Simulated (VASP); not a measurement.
# CaSe in VASP: notebook

Runs on CaSe. Level: PBEsol. Tasks: work function.

Program: VASP 6.6.1. These are calculated values, not measurements. Logs are shortened: lines on timing, memory, paths and dates and some standing lists are left out, and cuts for length are marked.

## Step 1: The slab as given

The cell holds a slab with vacuum, 12 atoms: a = 4.156 Å, b = 4.156 Å, c = 28.692 Å, α = 90.00°, β = 90.00°, γ = 90.00°.

The cell was built by a generator and needn't be a form met in nature.

## Step 2: Work function, PBEsol

Input file INCAR:

```
SYSTEM = CaSe
  PREC = Accurate
  ENCUT = 520
  EDIFF = 1E-6
  ISMEAR = 0
  SIGMA = 0.03
  LREAL = .FALSE.
  LASPH = .TRUE.
  NELM = 80
  ALGO = Fast
  ISIF = 2
  LWAVE = .FALSE.
  LCHARG = .TRUE.
  LDIPOL = .TRUE.
  IDIPOL = 3
  DIPOL = 0.5 0.5 0.500
  GGA = PS
  LVHAR = .TRUE.
  LVACPOTAV = .TRUE.
  KPAR = 4
```

Input file KPOINTS:

```
Automatic mesh
0
G
  6 6 1
  0 0 0
```

Input file POSCAR:

```
CaSe                                    
1.0
    4.1555816600      0.0000000000      0.0000000000
    0.0000000000      4.1555816600      0.0000000000
    0.0000000000      0.0000000000     28.6922000000
  Ca              Se            
     6     6
Direct
     1.0000000000000000    0.0000000000000000    0.2467939927175210
     0.5000000000000000    0.5000000000000000    0.3453370398197604
     1.0000000000000000    1.0000000000000000    0.4490746000834827
     0.5000000000000000    0.5000000000000000    0.5509253999165172
     1.0000000000000000    0.0000000000000000    0.6546629601802396
     0.5000000000000000    0.5000000000000000    0.7532060072824792
     0.5000000000000000    0.5000000000000000    0.2420615200872742
     1.0000000000000000    1.0000000000000000    0.3468181380173285
     0.5000000000000000    0.5000000000000000    0.4484154348721018
     0.0000000000000000    0.0000000000000000    0.5515845651278982
     0.5000000000000000    0.5000000000000000    0.6531818619826716
     1.0000000000000000    1.0000000000000000    0.7579384799127258
```

Potentials or basis: VASP PAW PBE potentials, release 64 (Ca_sv, Se).

Command:

```sh
> cat potpaw_PBE.64/Ca_sv/POTCAR potpaw_PBE.64/Se/POTCAR > POTCAR
> mpirun -np 4 vasp_std > vasp.out
```

OUTCAR:

```text
SYSTEM = CaSe
   PREC = Accurate
   ENCUT = 520
   EDIFF = 1E-6
   ISMEAR = 0
   LREAL = .FALSE.
   LASPH = .TRUE.
   NELM = 80
   ISIF = 2
   GGA = PS

 ion  position               nearest neighbor table
   1  0.000  0.000  0.247-   8 2.87   7 2.94   7 2.94   7 2.94   7 2.94
   2  0.500  0.500  0.345-   8 2.94   8 2.94   8 2.94   8 2.94   9 2.96   7 2.96
   3  0.000  0.000  0.449-   8 2.93   9 2.94   9 2.94   9 2.94   9 2.94  10 2.94
   4  0.500  0.500  0.551-  11 2.93  10 2.94  10 2.94  10 2.94  10 2.94   9 2.94
   5  0.000  0.000  0.655-  11 2.94  11 2.94  11 2.94  11 2.94  10 2.96  12 2.96
   6  0.500  0.500  0.753-  11 2.87  12 2.94  12 2.94  12 2.94  12 2.94
   7  0.500  0.500  0.242-   1 2.94   1 2.94   1 2.94   1 2.94   2 2.96
   8  0.000  0.000  0.347-   1 2.87   3 2.93   2 2.94   2 2.94   2 2.94   2 2.94
   9  0.500  0.500  0.448-   3 2.94   3 2.94   3 2.94   3 2.94   4 2.94   2 2.96
  10  0.000  0.000  0.552-   4 2.94   4 2.94   4 2.94   4 2.94   3 2.94   5 2.96
  11  0.500  0.500  0.653-   6 2.87   4 2.93   5 2.94   5 2.94   5 2.94   5 2.94
  12  0.000  0.000  0.758-   6 2.94   6 2.94   6 2.94   6 2.94   5 2.96

  LATTYP: Found a simple tetragonal cell.
 ALAT       =     4.1555816600
 C/A-ratio  =     6.9044967342

  Lattice vectors:

 A1 = (   4.1555816600,   0.0000000000,   0.0000000000)
 A2 = (   0.0000000000,   4.1555816600,   0.0000000000)
 A3 = (   0.0000000000,   0.0000000000,  28.6922000000)

Analysis of symmetry for initial positions (statically):
=====================================================================
 Subroutine PRICEL returns:
 Original cell was already a primitive cell.

 Routine SETGRP: Setting up the symmetry group for a
 simple tetragonal supercell.

 Subroutine GETGRP returns: Found 16 space group operations
 (whereof  8 operations were pure point group operations)
 out of a pool of 16 trial point group operations.

The static configuration has the point symmetry C_4v.
 The point group associated with its full space group is D_4h.

Analysis of symmetry for dynamics (positions and initial velocities):
=====================================================================
 Subroutine PRICEL returns:
 Original cell was already a primitive cell.

 Routine SETGRP: Setting up the symmetry group for a
 simple tetragonal supercell.

 Subroutine GETGRP returns: Found 16 space group operations
 (whereof  8 operations were pure point group operations)
 out of a pool of 16 trial point group operations.

The dynamic configuration has the point symmetry C_4v.
 The point group associated with its full space group is D_4h.

 Subroutine INISYM returns: Found 16 space group operations
 (whereof  8 operations are pure point group operations),
 and found     1 'primitive' translations

----------------------------------------------------------------------------------------

                                     Primitive cell

  volume of cell :     495.4816

  direct lattice vectors                    reciprocal lattice vectors
     4.155581660  0.000000000  0.000000000     0.240640200  0.000000000  0.000000000
     0.000000000  4.155581660  0.000000000     0.000000000  0.240640200  0.000000000
     0.000000000  0.000000000 28.692200000     0.000000000  0.000000000  0.034852678

  length of vectors
     4.155581660  4.155581660 28.692200000     0.240640200  0.240640200  0.034852678

  position of ions in fractional coordinates (direct lattice)
     0.000000000  0.000000000  0.246793993
     0.500000000  0.500000000  0.345337040
     0.000000000  0.000000000  0.449074600
     0.500000000  0.500000000  0.550925400
     0.000000000  0.000000000  0.654662960
     0.500000000  0.500000000  0.753206007
     0.500000000  0.500000000  0.242061520
     0.000000000  0.000000000  0.346818138
     0.500000000  0.500000000  0.448415435
     0.000000000  0.000000000  0.551584565
     0.500000000  0.500000000  0.653181862
     0.000000000  0.000000000  0.757938480

  ion indices of the primitive-cell ions
   primitive index   ion index
                 1           1
                 2           2
                 3           3
                 4           4
                 5           5
                 6           6
                 7           7
                 8           8
                 9           9
                10          10
                11          11
                12          12

----------------------------------------------------------------------------------------

 KPOINTS: Automatic mesh

Automatic generation of k-mesh.
 Grid dimensions read from file:
 generate k-points for:    6    6    1

 Generating k-lattice:

  Cartesian coordinates                     Fractional coordinates (reciprocal lattice)
     0.040106700  0.000000000  0.000000000     0.166666667  0.000000000  0.000000000
     0.000000000  0.040106700  0.000000000     0.000000000  0.166666667  0.000000000
     0.000000000  0.000000000  0.034852678     0.000000000  0.000000000  1.000000000

  Length of vectors
     0.040106700  0.040106700  0.034852678

  Shift w.r.t. Gamma in fractional coordinates (k-lattice)
     0.000000000  0.000000000  0.000000000

 Subroutine IBZKPT returns following result:
 ===========================================

 Found     10 irreducible k-points:

 Following reciprocal coordinates:
            Coordinates               Weight
  0.000000  0.000000  0.000000      1.000000
  0.166667  0.000000  0.000000      4.000000
  0.333333  0.000000  0.000000      4.000000
  0.500000  0.000000  0.000000      2.000000
  0.166667  0.166667  0.000000      4.000000
  0.333333  0.166667  0.000000      8.000000
  0.500000  0.166667  0.000000      4.000000
  0.333333  0.333333  0.000000      4.000000
  0.500000  0.333333  0.000000      4.000000
  0.500000  0.500000  0.000000      1.000000
   k-points           NKPTS =     10   k-points in BZ     NKDIM =     10   number of bands    NBANDS=     57
   number of dos      NEDOS =    301   number of ions     NIONS =     12
   total plane-waves  NPLWV = 221184
   dimension x,y,z NGX =    32 NGY =   32 NGZ =  216
   dimension x,y,z NGXF=    64 NGYF=   64 NGZF=  432
   ions per type =               6   6
   NGX,Y,Z   is equivalent  to a cutoff of  12.80, 12.80, 12.52 a.u.
   NGXF,Y,Z  is equivalent  to a cutoff of  25.60, 25.60, 25.03 a.u.
 SYSTEM =  CaSe
   PREC   = accura    normal or accurate (medium, high low for compatibility)
   ISTART =      0    job   : 0-new  1-cont  2-samecut
   ICHARG =      2    charge: 1-file 2-atom 10-const
   ISPIN  =      1    spin polarized calculation?
   LNONCOLLINEAR =      F non collinear calculations
   LSORBIT =      F    spin-orbit coupling
   LASPH  =      T    aspherical Exc in radial PAW
   ENCUT  =  520.0 eV  38.22 Ry    6.18 a.u.   7.73  7.73 53.35*2*pi/ulx,y,z
   NELM   =     80;   NELMIN=  2; NELMDL= -5     # of ELM steps
   EDIFF  = 0.1E-05   stopping-criterion for ELM
   LREAL  =      F    real-space projection
   EDIFFG = 0.1E-04   stopping-criterion for IOM
   NSW    =      0    number of steps for IOM
   IBRION =     -1    ionic relax: 0-MD 1-quasi-New 2-CG
   NFREE  =      0    steps in history (QN), initial steepest desc. (CG)
   ISIF   =      2    stress and relaxation
   ISYM   =      2    0-nonsym 1-usesym 2-fastsym
   POTIM  = 0.5000    time-step for ionic-motion
   TEBEG  =    0.0;   TEEND  =   0.0 temperature during run
   PSTRESS=    0.0 pullay stress
   NELECT =      96.0000    total number of electrons
   NUPDOWN=      -1.0000    fix difference up-down
   EMIN   =  10.00;   EMAX   =-10.00  energy-range for DOS
   EFERMI =   0.00;   METHOD = LEGACY
   ISMEAR =     0;   SIGMA  =   0.03  broadening in eV -4-tet -1-fermi 0-gaus
   EFERMI_NEDOS =   21; number of points for ismear=-14 and -15
   IALGO  =     68    algorithm
   IMIX   =      4    mixing-type and parameters
     AMIX     =   0.40;   BMIX     =  1.00
     AMIX_MAG =   1.60;   BMIX_MAG =  1.00
  volume/ion in A,a.u.               =      41.29       278.64
  Fermi-wavevector in a.u.,A,eV,Ry     =   0.947304  1.790145 12.209665  0.897385
  Thomas-Fermi vector in A             =   2.075385
   LORBIT       =      0    0 simple, 1 ext, 2 COOP (PROOUT), +10 PAW based schemes
   GGA     = PS    functional components
   LHFCALC =     F    Hartree Fock is set to
   AEXX    =    0.0000 exact exchange contribution
   IVDW    =     0    specifies the selected vdW correction
   LEPSILON=     F    determine dielectric tensor
   LRPA    =     F    only Hartree local field effects (RPA)
 non-spin polarized calculation
 RMM-DIIS sequential band-by-band and
 Gauss-broadening in eV      SIGMA  =   0.03
  energy-cutoff  :      520.00
  volume of cell :      495.48
 maximum number of plane-waves:     13388
 NGX is ok and might be reduce to    32
   NGX = 15   NGY = 15   NGZ =107

 dipolmoment           0.000000      0.000000     -0.000000 electrons x Angstroem

 number of electron      96.0000024 magnetization

 dipolmoment           0.000000      0.000000      0.000000 electrons x Angstroem

 Free energy of the ion-electron system (eV)
  ---------------------------------------------------
  ext. energy  EPLUGINS =         0.00000000
  ---------------------------------------------------
  free energy    TOTEN  =       -59.51440860 eV

  energy without entropy =      -59.51440860  energy(sigma->0) =      -59.51440860

 E-fermi :  -0.1372     XC(G=0):  -6.2009

 val. band max:       -0.3252643694   @ k =   0.0000   0.0000   0.0000
 cond. band min:       1.6531229614   @ k =   0.0000   0.0000   0.0000
 fundamental gap:      1.9783873308
 Fermi energy:        -0.1372408943

 k-point     1 :       0.0000    0.0000    0.0000
  band No.  band energies     occupation
      1     -40.0499      2.00000
      2     -40.0499      2.00000
      3     -39.7692      2.00000
      4     -39.7639      2.00000
      5     -39.7417      2.00000
      6     -39.7416      2.00000
[... 49 lines left out ...]
     56       3.4712      0.00000
     57       3.5022      0.00000

 k-point     2 :       0.1667    0.0000    0.0000
  band No.  band energies     occupation
      1     -40.0492      2.00000
      2     -40.0492      2.00000
      3     -39.7682      2.00000
      4     -39.7636      2.00000
      5     -39.7411      2.00000
      6     -39.7410      2.00000
[... 49 lines left out ...]
     56       3.5800      0.00000
     57       3.9097      0.00000

 k-point     3 :       0.3333    0.0000    0.0000
  band No.  band energies     occupation
      1     -40.0480      2.00000
      2     -40.0480      2.00000
      3     -39.7658      2.00000
      4     -39.7631      2.00000
      5     -39.7399      2.00000
      6     -39.7398      2.00000
[... 354 lines left out ...]
      1     -40.0455      2.00000
      2     -40.0455      2.00000
      3     -39.7618      2.00000
      4     -39.7618      2.00000
      5     -39.7373      2.00000
      6     -39.7373      2.00000
[... 49 lines left out ...]
     56       4.4333      0.00000
     57       4.6500      0.00000

 k-point    10 :       0.5000    0.5000    0.0000
  band No.  band energies     occupation
      1     -40.0449      2.00000
      2     -40.0449      2.00000
      3     -39.7611      2.00000
      4     -39.7611      2.00000
      5     -39.7367      2.00000
      6     -39.7367      2.00000
[... 49 lines left out ...]
     56       4.4395      0.00000
     57       4.7357      0.00000

------------------------ aborting loop because EDIFF is reached ----------------------------------------

  FORCE on cell =-STRESS in cart. coord.  units (eV):
  Direction    XX          YY          ZZ          XY          YZ          ZX
  --------------------------------------------------------------------------------------
  -------------------------------------------------------------------------------------
  Total       -2.0794052     -2.0794052     -0.2383497      0.0000000      0.0000000      0.0000000
  in kB       -6.7239151     -6.7239151     -0.7707220      0.0000000      0.0000000      0.0000000
  external PRESSURE =      -4.7395174 kB  Pullay stress =       0.0000000 kB

 VOLUME and BASIS-vectors are now :
 -----------------------------------------------------------------------------
  energy-cutoff  :      520.00
  volume of cell :      495.48
      direct lattice vectors                 reciprocal lattice vectors
     4.155581660  0.000000000  0.000000000     0.240640200  0.000000000  0.000000000
     0.000000000  4.155581660  0.000000000     0.000000000  0.240640200  0.000000000
     0.000000000  0.000000000 28.692200000     0.000000000  0.000000000  0.034852678

 POSITION                                       TOTAL-FORCE (eV/Angst)
 -----------------------------------------------------------------------------------
      0.00000      0.00000      7.08106        -0.000000      0.000000      0.007102
      2.07779      2.07779      9.90848        -0.000000     -0.000000      0.000518
      0.00000      0.00000     12.88494         0.000000      0.000000      0.000866
      2.07779      2.07779     15.80726        -0.000000      0.000000     -0.000866
      0.00000      0.00000     18.78372         0.000000      0.000000     -0.000518
      2.07779      2.07779     21.61114         0.000000     -0.000000     -0.007102
      2.07779      2.07779      6.94528        -0.000000     -0.000000      0.001575
      0.00000      0.00000      9.95098        -0.000000     -0.000000      0.005358
      2.07779      2.07779     12.86603        -0.000000      0.000000      0.003543
      0.00000      0.00000     15.82617        -0.000000     -0.000000     -0.003543
      2.07779      2.07779     18.74122        -0.000000      0.000000     -0.005358
      0.00000      0.00000     21.74692        -0.000000      0.000000     -0.001575
 -----------------------------------------------------------------------------------
    total drift:                                0.000000     -0.000000      0.000000

  FREE ENERGIE OF THE ION-ELECTRON SYSTEM (eV)
  ---------------------------------------------------
  free  energy   TOTEN  =       -59.5144086015 eV

  energy  without entropy=      -59.5144086015  energy(sigma->0) =      -59.51440860

 vacuum level on the upper side and lower side of the slab         4.445         4.445
```

Run time: 6.3 min. Hardware: 4 MPI ranks of Intel Xeon Platinum 8375C at 2.90GHz (Ice Lake), shared host; peak memory 0.63 GiB.

Results:

| Quantity | Value |
| --- | --- |
| Free energy | -59.5144 eV |
| Largest force | 0.007 eV/Å |
| Band gap on the k mesh | 1.98 eV, direct |
| Ionisation potential of the upper face | 4.77 eV |

Forces in eV/Å, atoms in the order of the input:
```
Ca   0.000  0.000  0.007
Ca   0.000  0.000  0.001
Ca   0.000  0.000  0.001
Ca   0.000  0.000 -0.001
Ca   0.000  0.000 -0.001
Ca   0.000  0.000 -0.007
Se   0.000  0.000  0.002
Se   0.000  0.000  0.005
Se   0.000  0.000  0.004
Se   0.000  0.000 -0.004
Se   0.000  0.000 -0.005
Se   0.000  0.000 -0.002
```

Levels at points of the mesh, in eV from the valence-band top:
```
           k point  band 45  band 46  band 47  band 48  band 49  band 50  band 51  band 52
(0.00, 0.00, 0.00)    -0.11    -0.11     0.00     0.00     1.98     2.15     2.46     2.88
(0.50, 0.00, 0.00)    -0.97    -0.97    -0.93    -0.93     4.02     4.02     4.42     4.42
(0.50, 0.50, 0.00)    -1.06    -1.06    -0.58    -0.58     2.13     2.13     2.74     2.74
```

Caveat: the PAW data sets were made with another functional, which shifts forces and pressure a little.

[end of part 1 of 2]
